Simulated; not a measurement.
This SnTe2 structure is the end of a relaxation. The cell was found from a structure generator's guess, not taken from experiment.

Level of theory: DFT PBE, scalar-relativistic, plane waves, PAW. Cutoff 420 eV, Γ-centred mesh, Gaussian smearing, no spin polarisation.

```
Sn Te
1.0
     3.03055   -4.16105    0.00000
     3.03055    4.16105    0.00000
     0.00000    0.00000    4.20416
Sn Te
1 2
Cartesian
  0.0000 0.0000 2.1021
  3.0305 -1.8342 0.0000
  3.0305 1.8342 0.0000
```

Energies over the elements count from the elements' standard structures at the same level, with no fitted energy shifts. The references include grey tin.

(1) Find its symmetry and describe it.

(2) What is its formation energy per atom?

(3) Is it a metal?

## Answers

(1) Cmmm (No. 65). Conventional cell: a = 6.061 Å, b = 8.322 Å, c = 4.204 Å. Around Sn lie 4 Te at 3.14 Å; Te has 2 Te at 3.07 Å and 2 Sn at 3.14 Å.

(2) +0.09 eV/atom. A positive value: parting into the elements would lower its energy.

(3) Yes, bands cross the Fermi level on the 10×10×10 mesh.

The last run used a 10×10×10 mesh for its 3-atom cell and Gaussian smearing of 0.10 eV. Spin–orbit coupling, which can matter for Te, is left out. The reference form of Te is held partly by dispersion forces, which this level lacks. A structure relaxed within its symmetry needn't be a true minimum.

Wall times with 3 atoms in the input, where recorded: PBE single point, 3.2 s; PBE cell relaxation (2 runs), 27 s to 7.5 min each. They ran on one thread of Arm Neoverse V2. Launch command: `dft run input.yaml --threads 1 --pin off --max-ram 2048MiB --backend cpu --events-out ev --progress --plain --runs-dir out`. Each time covers all that its run computed. The hosts were shared, so the times are rough. The program was a development build.
